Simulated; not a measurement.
Level of theory: DFT PBE, scalar-relativistic, plane waves, PAW. All cells share a 420 eV cutoff and Γ-centred k meshes spaced at most about 0.3 Å⁻¹ (about 0.25 or finer for metals, 2π included). No spin polarisation.

These are static total energies at zero pressure.

Two forms of InGaPdSe₂ were relaxed alike.

A.

```
CELL_PARAMETERS angstrom
4.09966 0.00000 0.00000
-2.04983 3.55041 0.00000
0.00000 0.00000 7.78592
ATOMIC_POSITIONS crystal
In 0.33333 0.66667 0.99634
Ga 0.00000 0.00000 0.43223
Pd 0.66667 0.33333 0.56188
Se 0.66667 0.33333 0.22143
Se 0.00000 0.00000 0.78811
```

B.

```
CELL_PARAMETERS angstrom
4.20287 0.00000 0.00000
-2.10143 3.63979 0.00000
0.00000 0.00000 7.78268
ATOMIC_POSITIONS crystal
In 0.00000 0.00000 0.57920
Ga 0.66667 0.33333 0.03913
Pd 0.33333 0.66667 0.40962
Se 0.00000 0.00000 0.21826
Se 0.33333 0.66667 0.75378
```

Question: Which arrangement of the elements on these sites is preferred, and by what margin?

Answer: A is lower, by 39 meV/atom. The two share one framework of sites and differ in which element sits where. A has space group P3m1 (No. 156), 22.7 Å³/atom and no gap on its mesh; B has space group P3m1 (No. 156), 23.8 Å³/atom and no gap. Counting Se atoms around Ga, In and Pd (those within 1.25 times the shortest such distance or 1.15 times the sum of covalent radii; a plus sign parts nearer from farther groups), A has In 6, Ga 4, Pd 1+3 and B has In 4, Ga 3+3, Pd 4. The denser one is the lower, and pressure would at first widen the difference. In A, In is surrounded by 6 Se at 2.87–2.95 Å; Ga is surrounded by 3 Pd at 2.57 Å and 4 Se at 2.77–2.88 Å; Pd is surrounded by 3 Ga at 2.57 Å, 1 Se at 2.65 Å and 3 Se at 2.95 Å; around Se on its first site lie 1 Pd at 2.65 Å, 3 Ga at 2.88 Å and 3 In at 2.95 Å; 1 more site not described. In B, In has 3 Pd at 2.76 Å and 4 Se at 2.78–2.81 Å; Ga has 3 Se at 2.80 Å and 3 Se at 3.29 Å; Pd is surrounded by 1 Se at 2.68 Å, 3 In at 2.76 Å and 3 Se at 2.85 Å; Se on its first site has 3 Ga at 2.80 Å, 1 In at 2.81 Å and 3 Pd at 2.85 Å; 1 more site not described. Both come from invented guesses.
